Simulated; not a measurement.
Recipe of this trial structure of TaTi: random cell by space group and Wyckoff sites (P6/mmm, No. 191). The dimensions are guesses.

Space group P6/mmm (No. 191). a = 2.548 Å, b = 2.548 Å, c = 5.510 Å, α = 90.00°, β = 90.00°, γ = 120.00°
```tsv
atom	site	symmetry	x	y	z
Ti	1b	6/mmm	0.0000	0.0000	0.5000
Ta	1a	6/mmm	0.0000	0.0000	0.0000
```

All numbers below come from DFT PBE, scalar-relativistic, plane waves, PAW. Cutoff 420 eV, Gaussian smearing, Γ-centred meshes. Cell and atoms relax first on a coarse mesh and then on a finer one. In between, the cell is made exact in the group found at 0.06 Å. In metals the finer mesh still leaves noise of several meV/atom or more. The steps can't lower the symmetry of their start. No spin polarisation in the relaxation; trial moments died out in a coarse test.

A guess keeps its type if space group and coordination stay and the shape of the cell changes little (axis ratios within about 15 %, angles within 6°); the volume may change.

**Question.** Will the relaxed cell still be of the starting type?

**Answer.** It keeps its type. The symmetry stays P6/mmm (No. 191). The volume per atom grows by 21.4 %, from 15.5 to 18.8 Å³. The shortest distance goes from 2.55 Å (Ta–Ta and Ti–Ti) to 2.71 Å (Ta–Ti). The ratio c/a of the conventional cell changes by a factor of 0.88. Counting neighbours within 15 % of an atom's shortest distance, the start has Ta 8, Ti 8 and the end Ta 8, Ti 8.

The last run used a 24×24×10 mesh (in the run's order of axes) for its 2-atom cell and Gaussian smearing of 0.10 eV. These runs have no spin–orbit coupling, which can matter for Ta. A later test with randomly moved atoms led to a structure 441 meV/atom lower, so this end is a saddle point or a shallow minimum.

Wall-clock times with 2 atoms in the input, where recorded: PBE single point (2 runs), 0.57 to 2.6 s each; PBE cell relaxation (2 runs), 5.5 to 60 s each. They ran on one thread of Intel Xeon 6975P-C (Granite Rapids). Launch command: `dft run input.yaml --threads 1 --pin off --max-ram 2560MiB --backend cpu --events-out ev --progress --plain --runs-dir out`. This isn't a like-for-like benchmark. The hosts were shared, so the times are rough. The program was a development build.
